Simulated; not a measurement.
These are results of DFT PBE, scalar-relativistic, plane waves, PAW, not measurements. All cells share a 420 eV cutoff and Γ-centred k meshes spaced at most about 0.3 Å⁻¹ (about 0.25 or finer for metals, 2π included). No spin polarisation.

These are static total energies at zero pressure.

Two relaxed structures of CaGaN:

A.

```yaml
crystal:
  lattice:
    - [3.35326, 0.00000, 0.00000]
    - [-1.67663, 2.90401, 0.00000]
    - [0.00000, 0.00000, 5.04338]
  atoms:
    - { symbol: Ca, position: [0.00000, 0.00000, 0.74905] }
    - { symbol: Ga, position: [0.33333, 0.66667, 0.23201] }
    - { symbol: N, position: [0.66667, 0.33333, 0.01894] }
```

B.

```yaml
crystal:
  lattice:
    - [3.59032, 0.00000, 0.00000]
    - [0.00000, 3.59032, 0.00000]
    - [0.00000, 0.00000, 7.56627]
  atoms:
    - { symbol: Ca, position: [0.00000, 0.50000, 0.35162] }
    - { symbol: Ca, position: [0.50000, 0.00000, 0.64838] }
    - { symbol: Ga, position: [0.00000, 0.50000, 0.91687] }
    - { symbol: Ga, position: [0.50000, 0.00000, 0.08314] }
    - { symbol: N, position: [0.00000, 0.50000, 0.67069] }
    - { symbol: N, position: [0.50000, 0.00000, 0.32931] }
```

**Question.** Which is lower in energy, and by how much?

**Answer.** B is lower, by 193 meV/atom. A has space group P3m1 (No. 156), 16.4 Å³/atom and a gap of 1.39 eV on its mesh; B has space group P4/nmm (No. 129), 16.3 Å³/atom and no gap. Counting N atoms around Ca and Ga (those within 1.25 times the shortest such distance or 1.15 times the sum of covalent radii), A has Ca 3, Ga 3 and B has Ca 5, Ga 1. In A, around Ca lie 3 N at 2.37 Å, 6 Ga at 3.11–3.25 Å and 6 Ca at 3.35 Å; around Ga lie 3 N at 2.21 Å and 6 Ca at 3.11–3.25 Å; N is surrounded by 3 Ga at 2.21 Å and 3 Ca at 2.37 Å. In B, Ca has 5 N at 2.41–2.54 Å, 5 Ga at 3.25–3.29 Å and 8 Ca at 3.39–3.59 Å; Ga is surrounded by 1 N at 1.86 Å, 4 Ga at 2.83 Å and 5 Ca at 3.25–3.29 Å; N has 1 Ga at 1.86 Å and 5 Ca at 2.41–2.54 Å. Origin: A, invented; B, reached from a cell as deposited in COD, among other starts.

Kohn–Sham gaps at this level usually fall short of measured ones. A magnetic state wasn't ruled out in cells without spin, among them P4/nmm. Cells relaxed within their symmetry can be saddle points.
